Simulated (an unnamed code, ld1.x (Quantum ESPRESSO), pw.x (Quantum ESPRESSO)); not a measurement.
mercury: does the RRKJ potential hold in the solid?

mercury, norm-conserving RRKJ (Kleinman–Bylander form), made with ld1.x (Quantum ESPRESSO) 7.5 (PBEsol, scalar-relativistic). Core [Xe] 4f14, reference 5d10 6s2 6p0. Waves: 6p (bound, empty): rc 2.40 bohr; 5d (bound): rc 2.35 bohr; 6s (bound): rc 1.80 bohr. Local part: the s channel. Core correction: Bessel-smoothed model core, default radius (core density twice the valence density).

Crystal test: bcc Hg in pw.x 7.5, no spin, 13³ k-points, Fermi–Dirac smearing 0.01 Ry, cutoffs 60/240 Ry. The reference is all-electron LAPW (unnamed code) with the same functional, mesh and smearing; V0 and B0 come from Birch–Murnaghan fits to the pressures at five volumes. Errors are pseudo minus all-electron; Δ is the rms difference of the E(V) curves that follow from these fits, minima aligned, over ±6 % about the mean V0. Mesh and smearing are coarse, so the numbers serve the comparison and aren't converged zero-temperature values; the lattice is a test structure that the element need not adopt.

All-electron: a0 = 3.635 Å (V0 = 24.02 Å³/atom), B0 = 34.9 GPa.

**Question.** How far does the potential miss the all-electron equation of state?

**Answer.** mean pressure error (GPa): +0.85; a0 (Å): 3.664; a0 error (%): +0.79; B0 error (%): -3.8; Δ (meV/atom): 4.3. This is a poor potential for the solid. Atomic configuration tests: 1 of 7 tests not solved or not reliable.

| V (Å³/atom) | P all-electron (GPa) | P pseudo (GPa) |
| --- | --- | --- |
| 22.903 | 1.95 | 3.05 |
| 23.505 | 0.81 | 1.77 |
| 24.108 | -0.13 | 0.71 |
| 24.711 | -0.90 | -0.16 |
| 25.313 | -1.52 | -0.88 |

**Question.** At the middle volume, how do free energy and pressure move when the wave cutoff is lowered (ecutrho kept at four times it)?

**Answer.**

```csv
cutoff (Ry),shift of F (meV/atom),shift of P (GPa)
27,+842.9,-47.11
36,+55.4,-0.55
48,+2.1,-0.12
```

The run at the middle volume (84 k-points, 7 iterations) took about 16 s on one core of a shared host (Neoverse-V1, 32 threads, 247 GiB, load 20).
